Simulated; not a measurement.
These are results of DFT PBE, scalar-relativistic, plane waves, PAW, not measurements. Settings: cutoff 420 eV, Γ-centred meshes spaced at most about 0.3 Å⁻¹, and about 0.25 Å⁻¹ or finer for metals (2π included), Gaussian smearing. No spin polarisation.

Temperature and zero-point effects are left out.

Two forms of GaB3 were relaxed alike.

1.

```cif
data_structure
_symmetry_space_group_name_H-M 'Fm-3m'
_symmetry_Int_Tables_number 225
_cell_length_a 5.3121
_cell_length_b 5.3121
_cell_length_c 5.3121
_cell_angle_alpha 90.000
_cell_angle_beta 90.000
_cell_angle_gamma 90.000
_cell_volume 149.90
loop_
_atom_site_label
_atom_site_type_symbol
_atom_site_symmetry_multiplicity
_atom_site_Wyckoff_symbol
_atom_site_fract_x
_atom_site_fract_y
_atom_site_fract_z
_atom_site_occupancy
Ga1 Ga 4 a 0.00000 0.00000 0.00000 1
B1 B 4 b 0.50000 0.00000 0.00000 1
B2 B 8 c 0.25000 0.75000 0.75000 1
```

2.

```cif
data_structure
_symmetry_space_group_name_H-M 'P6/mmm'
_symmetry_Int_Tables_number 191
_cell_length_a 3.7546
_cell_length_b 3.7546
_cell_length_c 4.2211
_cell_angle_alpha 90.000
_cell_angle_beta 90.000
_cell_angle_gamma 120.000
_cell_volume 51.53
loop_
_atom_site_label
_atom_site_type_symbol
_atom_site_symmetry_multiplicity
_atom_site_Wyckoff_symbol
_atom_site_fract_x
_atom_site_fract_y
_atom_site_fract_z
_atom_site_occupancy
Ga1 Ga 1 a 0.00000 0.00000 0.00000 1
B1 B 1 b 0.00000 0.00000 0.50000 1
B2 B 2 c 0.33333 0.66667 0.00000 1
```

**Question.** Which form is favoured at zero pressure, and by what margin per atom?

**Answer.** Cell 1 is lower, by 271 meV/atom. Cell 1 has the BiF3 (D0_3) type, space group Fm-3m (No. 225), 9.4 Å³/atom and no gap on its mesh; cell 2 has the anti-Li3N type, space group P6/mmm (No. 191), 12.9 Å³/atom and no gap. Counting B atoms around Ga (those within 1.25 times the shortest such distance or 1.15 times the sum of covalent radii; a plus sign parts nearer from farther groups), cell 1 has Ga 8+6 and cell 2 has Ga 8. The denser one is the lower, and pressure would at first widen the difference. Even the lower one lies +1.79 eV/atom against the reference forms of the elements (uncorrected), so neither is stable at this level. In cell 1, Ga is surrounded by 8 B at 2.30 Å and 6 B at 2.66 Å; B on a site of symmetry m-3m is surrounded by 8 B at 2.30 Å and 6 Ga at 2.66 Å; around B on a site of symmetry -43m lie 4 B at 2.30 Å, 4 Ga at 2.30 Å and 6 B at 2.66 Å. In cell 2, Ga has 8 B at 2.11–2.17 Å; B on a site of symmetry 6/mmm has 2 Ga at 2.11 Å; B on a site of symmetry -6m2 is surrounded by 3 B at 2.17 Å and 3 Ga at 2.17 Å. Both come from invented guesses. The lowest form computed isn't among them: it has space group Cm (No. 8), 11.4 Å³/atom and lies 1.28 eV/atom below the best shown.

Cells relaxed within their symmetry can be saddle points. Some types were kept out of the candidates beforehand, so the set may lack a known form.
